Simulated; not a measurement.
A single-point calculation of Al2InSb3 as one 6-atom ordering (Imm2) on the zincblende lattice with a plane-wave code, at the level PBE0. The cell was relaxed beforehand with r2SCAN.

input.yaml:
```yaml
crystal:
  lattice:
    - [-2.2267104829, 6.6752251536, 3.1492345317]
    - [2.2267104829, -6.6752251536, 3.1492345317]
    - [2.2267104829, 6.6752251536, -3.1492345317]
  atoms:
    - { symbol: Al, position: [0.6680648356, 0.9996889139, 0.6683759217] }
    - { symbol: Sb, position: [0.4341943476, 0.2606502589, 0.1735440887] }
    - { symbol: Al, position: [0.3313129922, -0.0003110861, 0.3316240783] }
    - { symbol: Sb, position: [0.0871061703, 0.2606502589, 0.8264559113] }
    - { symbol: In, position: [0.0009871831, 0.0009871831, 0.0] }
    - { symbol: Sb, position: [0.7283344713, 0.2283344713, 0.5] }
kpoints:
  mp_grid: { grid: [4, 4, 4] }
  band_path:
    path:
      - [0.0, 0.0, 0.0]
      - [0.5, -0.5, 0.5]
      - [0.2778186262, -0.2778186262, 0.7221813738]
      - [-0.2778186262, 0.2778186262, 0.2778186262]
      - [0.3056439793, 0.3056439793, -0.3056439793]
      - [0.6943560207, -0.3056439793, 0.3056439793]
      - [0.0, 0.5, 0.0]
      - [0.25, 0.25, 0.25]
      - [0.5, 0.0, 0.0]
    npoints: 1
hamiltonian:
  xc: pbe0
scf:
  occupations: { method: fixed }
  n_extra_bands: 5
output:
  forces: true
  stress: true
  eigenvalues: true
```

Command: `dft run input.yaml --threads 4 --pin off --max-ram 6451MiB --backend cpu --events-out ev --progress --plain --runs-dir out`.

**Question.** It ran on 4 threads of Arm Neoverse V2, on a shared host, load about 0.6 per core. About how long did it take, and what peak of host memory did it reach?

**Answer.** About 3.6 min, with a peak of 4.5 GiB.

What the program printed (shortened):
```
scf.n_extra_bands = 5 over 32 filled bands (N_el = 64.0): the run solves 37 bands
Functional definition: PBE0
Crystal: 6 atoms, lattice volume = 187.238 Å³
Basis set: ecut = 420 eV, 3683 PW (Γ), FFT grids on a1+a2, a2+a3, a3
Symmetry: 4 space group operations
Space group: Imm2 (ITA 44)
k-points: 18 of 64 (time reversal used)
hybrid outer 1: dexx = +2.971e-2 eV, tail = 1.05e-4 eV
hybrid outer 2: dexx = +5.043e-6 eV, tail = 3.84e-8 eV, Δε = 2.42e-3 eV, ΔF = 7.04e-3 eV/Å
Free energy (F): -26142.342982 eV
Fermi energy:    5.777986 eV
--- Forces (eV/Å), atoms counted from 1 ---
  atom   1  Al      0.00000      0.00113      0.00080
  atom   2  Sb      0.00000    -0.01573    -0.00817
  atom   3  Al      0.00000    -0.00113      0.00080
  atom   4  Sb      0.00000      0.01573    -0.00817
  atom   5  In      0.00000      0.00000    -0.00588
  atom   6  Sb      0.00000      0.00000      0.02062
--- Stress (GPa, compression-positive) ---
       -0.064490       0.000000       0.000000
        0.000000      -0.404405       0.000000
        0.000000       0.000000      -0.480693
  P = ⅓ Tr σ = -0.3165 GPa (-3.165 kbar)
--- Band table (eV; the first three rows and the last of 18) ---
  k-point 0: bands = […, 2.1670, 3.7501, 4.1434, 5.7369, 5.7598, 5.7780, 7.9003, 8.6356, 9.2053, 10.1321, …]
  k-point 1: bands = […, 2.6617, 2.7461, 2.9321, 3.4138, 4.5516, 5.1906, 9.3579, 9.7899, 9.8499, 10.2314, …]
  k-point 2: bands = […, 2.7906, 2.9120, 3.3436, 3.3519, 3.9387, 4.0122, 8.2060, 8.2229, 9.9181, 10.0192, …]
  k-point 17: bands = […, 3.2713, 3.3452, 3.8079, 4.0719, 5.0542, 5.5255, 8.1273, 8.3218, 9.3194, 9.6850, …]
```

The rows of the band table are 0: (0, 0, 0) = Γ, 1: (0, 0, 1/4), 2: (0, 0, -1/2) = T, 17: (-1/2, -1/2, -1/2) = X.

The file bands.tsv (bands near the Fermi energy, numbered from 0, rounded):
```tsv
# k_distance	band_27	band_28	band_29	band_30	band_31	band_32	band_33	band_34	band_35
# fermi_ev = 5.777986
# [0, 0, 0] at k_distance = 0.000000
# [0.5, -0.5, 0.5] at k_distance = 0.470635
# [0.2778186262, -0.2778186262, 0.7221813738] at k_distance = 1.097572
# [-0.2778186262, 0.2778186262, 0.2778186262] at k_distance = 1.593701
# [0.3056439793, 0.3056439793, -0.3056439793] at k_distance = 2.586882
# [0.6943560207, -0.3056439793, 0.3056439793] at k_distance = 3.107263
# [0, 0.5, 0] at k_distance = 3.962517
# [0.25, 0.25, 0.25] at k_distance = 4.197834
# [0.5, 0, 0] at k_distance = 4.903267
# levels_relative_to = fermi_ev
0.000	-2.028	-1.635	-0.041	-0.018	0.000	2.122	2.858	3.427	4.354
0.471	-2.433	-1.970	-1.706	-0.724	-0.252	2.349	2.544	3.541	3.907
1.098	-2.527	-2.321	-2.313	-2.111	-1.310	2.417	2.735	3.028	3.486
1.594	-2.527	-2.321	-2.313	-2.111	-1.310	2.417	2.735	3.028	3.486
2.587	-1.888	-1.217	-0.959	-0.776	-0.665	2.241	2.567	2.660	3.699
3.107	-1.888	-1.217	-0.959	-0.776	-0.665	2.241	2.567	2.660	3.699
3.963	-3.292	-2.222	-2.205	-1.021	-1.006	2.172	4.322	4.486	4.917
4.198	-2.983	-2.300	-2.115	-1.392	-1.308	3.127	3.507	4.714	4.777
4.903	-1.649	-1.605	-1.499	-0.979	-0.821	2.174	3.266	3.459	4.542
```
In order the rows are Γ, X, F₀, Σ₀, Λ₀, G₀, R, W, S.

With PBE0 the gap is 2.12 eV and direct, at Γ. Edges are sought over the mesh and the listed points. The mean stress, -0.3 GPa, is small, and the program warns that its thresholds are loose for a hybrid's stress. The largest force is 0.02 eV/Å.

Values at 0 K without nuclear motion; spin polarisation is off, and the phase may be a hypothetical one.

Spin-orbit coupling is left out, which matters wherever the heavy atoms make up the band edges.
